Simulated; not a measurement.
A plane-wave DFT run (scalar-relativistic PAW potentials unless the input names others): input and command.

```yaml
crystal:
  lattice:
    - [-1.7281426033, 1.7281426033, 5.3424318958]
    - [1.7281426033, -1.7281426033, 5.3424318958]
    - [1.7281426033, 1.7281426033, -5.3424318958]
  atoms:
    - { symbol: Ca, position: [0.0, 0.0, 0.0] }
    - { symbol: Zn, position: [0.6939064235, 0.6939064235, 0.0] }
    - { symbol: Zn, position: [0.3060935765, 0.3060935765, 0.0] }
basis:
  ecutwfc: 420
kpoints:
  mp_grid: { grid: [1, 1, 1] }
hamiltonian:
  xc: pbe
scf:
  occupations: { method: gaussian, width: 0.1 }
  max_iter: 100
output:
  forces: true
  eigenvalues: true
  stress: true
relax:
  adjacent_minimum: "off"
  f_tol: 0.01
  max_steps: 80
  cell: { stress_tol: 0.05 }
```

```bash
dft run input.yaml --threads 1 --pin off --max-ram 2560MiB --backend cpu --events-out ev --progress --plain --runs-dir out
```

Abridged log:
```
Basis set: ecut = 420 eV, 1225 PW (Γ), FFT grids on a1+a3, a2+a3, a3, exchange–correlation on 48×48×80 points (8 copies of the dense FFT grid, shifted against one another)
Bands: 21, of which v1, the nominal top of the filled ones, is band 17 counted from 1 (16 counted from 0)
Symmetry: 16 space group operations
k-points: 1
SCF iter   1: F=—  HF=-8459.166840 eV  |F-HF|=—  |Δ(HF+E_count)|=         —  Δρ=2.91e-2  dr2=1.98e0  ethr=1.77e-3  ⟨swp⟩=5.0  Hψ=91  notcnv=0
SCF iter   2: F=—  HF=-8458.332128 eV  |F-HF|=—  |Δ(HF+E_count)|=   8.35e-1  Δρ=1.26e-2  dr2=9.73e-2  ethr=1.77e-3  ⟨swp⟩=3.0  Hψ=47  notcnv=0
SCF iter   3: F=—  HF=-8458.302850 eV  |F-HF|=—  |Δ(HF+E_count)|=   2.93e-2  Δρ=5.38e-3  dr2=1.29e-2  ethr=2.86e-4  ⟨swp⟩=2.0  Hψ=45  notcnv=0
SCF iter   4: F=—  HF=-8458.298908 eV  |F-HF|=—  |Δ(HF+E_count)|=   3.94e-3  Δρ=3.42e-3  dr2=4.49e-3  ethr=3.79e-5  ⟨swp⟩=2.0  Hψ=34  notcnv=0
SCF iter   5: F=—  HF=-8458.297184 eV  |F-HF|=—  |Δ(HF+E_count)|=   1.72e-3  Δρ=7.70e-4  dr2=2.50e-4  ethr=1.32e-5  ⟨swp⟩=2.0  Hψ=39  notcnv=0
SCF iter   6: F=—  HF=-8458.297129 eV  |F-HF|=—  |Δ(HF+E_count)|=   5.45e-5  Δρ=1.26e-4  dr2=6.39e-6  ethr=7.36e-7  ⟨swp⟩=2.0  Hψ=31  notcnv=0
SCF iter   7: F=—  HF=-8458.297157 eV  |F-HF|=—  |Δ(HF+E_count)|=   2.72e-5  Δρ=1.37e-5  dr2=5.65e-8  ethr=2.94e-10  ⟨swp⟩=5.0  Hψ=121  notcnv=0
SCF iter   8: F=-8458.297157 eV  HF=-8458.297157 eV  |F-HF|=3.69e-10  |Δ(HF+E_count)|=   4.91e-8  Δρ=1.46e-6  dr2=5.59e-10  ethr=1.66e-10  ⟨swp⟩=2.0  Hψ=64  notcnv=0
SCF 1 converged in 8 iterations: F = -8458.297157 eV  dr2 = 5.59e-10
relax step   1: F+E_penalty+E_count = -8458.29715661 eV  Δ(F+E_penalty+E_count) = +0.000e0 eV  max|allowed force component| = 3.360e0 eV/Å  Δτ_max = 0.0000 Å  P = -0.706 GPa  Ω = 63.820 Å³  (8 SCF iters, dr2 threshold 1.00e-7 eV, accepted)
Crystal: 3 atoms, lattice volume = 63.398 Å³
Basis set: ecut = 420 eV, 1231 PW (Γ), FFT grids on a1+a3, a2+a3, a3, exchange–correlation on 48×48×80 points (8 copies of the dense FFT grid, shifted against one another)
Initial density: handed on by an earlier stage of this run
Initial wavefunctions: those handed on with the density
   ...
SCF iter   3: F=—  HF=-8468.947120 eV  |F-HF|=—  |Δ(HF+E_count)|=   3.24e-7  Δρ=1.41e-5  dr2=1.23e-7  ethr=8.39e-10  ⟨swp⟩=2.0  Hψ=33  notcnv=0
SCF iter   4: F=—  HF=-8468.947120 eV  |F-HF|=—  |Δ(HF+E_count)|=   2.36e-8  Δρ=1.06e-5  dr2=4.83e-8  ethr=3.61e-10  ⟨swp⟩=2.0  Hψ=22  notcnv=0
SCF iter   5: F=—  HF=-8468.947120 eV  |F-HF|=—  |Δ(HF+E_count)|=   1.30e-8  Δρ=8.05e-6  dr2=1.88e-8  ethr=1.42e-10  ⟨swp⟩=1.0  Hψ=21  notcnv=0
SCF iter   6: F=—  HF=-8468.947120 eV  |F-HF|=—  |Δ(HF+E_count)|=   8.59e-9  Δρ=3.91e-6  dr2=4.43e-9  ethr=5.52e-11  ⟨swp⟩=2.0  Hψ=30  notcnv=0
SCF iter   7: F=—  HF=-8468.947120 eV  |F-HF|=—  |Δ(HF+E_count)|=   1.99e-9  Δρ=1.13e-6  dr2=2.90e-10  ethr=1.30e-11  ⟨swp⟩=2.0  Hψ=33  notcnv=0
SCF iter   8: F=—  HF=-8468.947120 eV  |F-HF|=—  |Δ(HF+E_count)|=  2.55e-11  Δρ=7.91e-7  dr2=1.71e-10  ethr=1.00e-12  ⟨swp⟩=3.0  Hψ=37  notcnv=0
SCF iter   9: F=—  HF=-8468.947120 eV  |F-HF|=—  |Δ(HF+E_count)|=  6.55e-11  Δρ=3.44e-7  dr2=3.27e-11  ethr=1.00e-12  ⟨swp⟩=2.0  Hψ=33  notcnv=0
SCF iter  10: F=-8468.947120 eV  HF=-8468.947120 eV  |F-HF|=1.82e-12  |Δ(HF+E_count)|=  2.00e-11  Δρ=7.69e-9  dr2=6.38e-14  ethr=1.00e-12  ⟨swp⟩=5.0  Hψ=93  notcnv=0
SCF 22 converged in 10 iterations: F = -8468.947120 eV  dr2 = 6.38e-14
SCF converged after 10 iterations
Free energy (F): -8468.947120 eV
Harris-Foulkes:  -8468.947120 eV  (|F-HF|=1.82e-12)
Internal energy: -8468.947120 eV  (E = F + TS)
E sigma→0 (E₀):  -8468.947120 eV
Fermi energy:    7.148899 eV
--- Forces (eV/Å), atoms counted from 1 ---
  atom   1  Ca     0.00000000     0.00000000     0.00000000
  atom   2  Zn     0.00000000     0.00000000    -0.00001211
  atom   3  Zn     0.00000000     0.00000000     0.00001211
--- Stress (GPa, compression-positive) ---
       -0.000106       0.000000       0.000000
        0.000000      -0.000106       0.000000
        0.000000       0.000000       0.000161
  P = ⅓ Tr σ =  0.0000 GPa ( 0.000 kbar)
--- Relaxed structure (19 steps of the walk, 18 accepted, 3 SCFs on fresh bases) ---
  F+E_penalty+E_count = -8468.94712008 eV   max|allowed force component| = 1.211e-5 eV/Å   (the final SCF, on the basis selected at the relaxed cell)
  cell:  # Å, volume = 57.4807 Å³
    - [-1.31975535, 1.31975535, 8.25039645]
    - [1.31975535, -1.31975535, 8.25039645]
    - [1.31975535, 1.31975535, -8.25039645]
  atoms:
    - { symbol: Ca, position: [0.0, 0.0, 0.0] }
    - { symbol: Zn, position: [0.67470901, 0.67470901, 0.0] }
    - { symbol: Zn, position: [0.32529098, 0.32529098, 0.0] }
```

Task: What is wrong with this input?

Result: The fault is one k-point for a small cell (kpoints.mp_grid.grid: [18, 18, 18] → [1, 1, 1], the first being the value of the sound run). Setting it back cures it. The run converged all the same, with an energy at zero smearing 4.5 eV/atom below the reference's, a relaxed volume of 19.16 Å³/atom, pressure 0.00 GPa, largest force 0.000 eV/Å, gap on the mesh 3.03 eV, so convergence alone doesn't show that an input is right. A reference run from the same start on usual settings converged, and the end of its own relaxation has a relaxed volume of 21.28 Å³/atom, pressure -0.01 GPa, largest force 0.000 eV/Å, no gap on the mesh.

Time: 7.5 s on 1 thread of Arm Neoverse V2, with other jobs on the host, peak memory 0.28 GiB.